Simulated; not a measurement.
**Calculated 17O NMR of the central transition for CsCdN3O6**

Cell: an entry of the Crystallography Open Database (COD), its atoms then relaxed with PBE in this cell.

```cif
data_CsCdN3O6
_symmetry_space_group_name_H-M 'R3:H'
_symmetry_Int_Tables_number 146
_cell_length_a 7.7305
_cell_length_b 7.7305
_cell_length_c 9.4170
_cell_angle_alpha 90.000
_cell_angle_beta 90.000
_cell_angle_gamma 120.000
loop_
_atom_site_label
_atom_site_type_symbol
_atom_site_symmetry_multiplicity
_atom_site_Wyckoff_symbol
_atom_site_fract_x
_atom_site_fract_y
_atom_site_fract_z
Cs Cs 3 a 0.0000 0.0000 0.5556
Cd Cd 3 a 0.0000 0.0000 0.0200
N N 9 b 0.8455 0.7223 0.1944
O6 O 9 b 0.3435 0.9027 0.5071
O9 O 9 b 0.9435 0.7149 0.2969
```

One atom of each set is listed; the run and its k-mesh use a cell of 11 atoms with edges of 5.46, 5.46, 5.46 Å.

Method: Kohn–Sham DFT, r2SCAN, plane waves and PAW (field gradients read without the response of the frozen cores, which leaves them typically 4 to 6 % off), scalar-relativistic, 500 eV cutoff, Γ-centred 4×4×4 k-points, Fermi–Dirac smearing 0.02 eV.

17O has I = 5/2 and Q = -25.58 mb (Pyykkö 2018); at 14.1 T its Larmor frequency is ν₀ = 81.4 MHz. Only the quadrupole interaction is simulated: positions count from each site's isotropic chemical shift, and J coupling is left out, as are shift anisotropy and dipolar coupling, which fast spinning averages.

(1) Give C_Q, η, the quadrupolar product P_Q = |C_Q|(1 + η²/3)^½, the second-order isotropic shift and the breadth of the pattern (fast magic-angle spinning) for each O site.

## Answers

(1) 

```csv
site,first shell,C_Q (MHz),η,P_Q (MHz),δ_QIS (ppm),breadth (kHz)
O6,"1 N at 1.26 Å; also 2 Cd at 2.46–3.33 Å, 2 Cs at 3.13–3.22 Å",11.2,0.78,12.3,-137,25.4
O9,"1 N at 1.25 Å; also 2 Cd at 2.69–3.30 Å, 2 Cs at 3.17–3.29 Å",12.2,0.58,12.9,-150,28.3
```

δ_QIS = −(ν_Q²/30ν₀²)[I(I+1) − 3/4](1 + η²/3) × 10⁶ ppm with ν_Q = 3|C_Q|/[2I(2I−1)]; it falls as 1/B₀² in ppm, and the breadth as 1/B₀ in kHz.

The broadest static pattern spans 87 kHz. The table holds for spinning faster than that; slower spinning leaves sidebands.

The largest force is 0.6 eV/Å, so the atoms aren't at the calculated equilibrium and relaxing them would move these values.

Time and hardware: the run behind this (11 atoms in its input) took 9.5 s of wall time on one thread of AMD EPYC 9R45 (Zen 5), with a peak memory of 0.72 GiB. Command: `dft run input.yaml --threads 1 --pin off --max-ram 3072MiB --backend cpu --events-out ev --progress --plain --runs-dir out`. The host was shared, and the program was a development build.
